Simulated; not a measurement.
Cu Kα1 powder pattern (kinematic, no thermal factors).
```csv
2θ (°),relative intensity
18.58,60
26.39,100
32.47,9
37.67,91
42.31,26
46.58,42
54.33,58
57.92,13
61.38,18
64.73,2
67.99,19
71.18,6
74.31,19
80.43,9
83.44,8
86.44,10
```

The pattern is computed from a structure relaxed with the program, DFT PBE, scalar-relativistic, plane waves, PAW. Collinear spin, ending at 3.2 μB a primitive cell. Its elements are Nb, S, V.

**Question.** Give the structure.

**Answer.** NbVS$_{3}$.
Space group Pm-3m (No. 221). a = 4.772 Å, b = 4.772 Å, c = 4.772 Å, α = 90.00°, β = 90.00°, γ = 90.00°
| atom | site | symmetry | x | y | z |
| --- | --- | --- | --- | --- | --- |
| Nb | 1b | m-3m | 0.5000 | 0.5000 | 0.5000 |
| V | 1a | m-3m | 0.0000 | 0.0000 | 0.0000 |
| S | 3c | 4/mm.m | 0.0000 | 0.5000 | 0.5000 |

A pattern alone doesn't exclude other cells with like lines; this is the one computed.

Another cell of NbVS3 relaxed alike, in P4mm, lies 0.51 eV/atom lower, so this cell isn't the stable form at this level.

It was reached by relaxing an invented guess, and it needn't be the stable form of this composition.

Wall time of the runs with 5 atoms in the input, where recorded: PBE cell relaxation (2 runs), 27 to 58 s each; PBE single point, 2.9 min. They ran on one thread of AMD EPYC 9R45 (Zen 5). The times give a sense of scale, and aren't a controlled comparison. The hosts were shared, so the times are rough. The program was a development build.
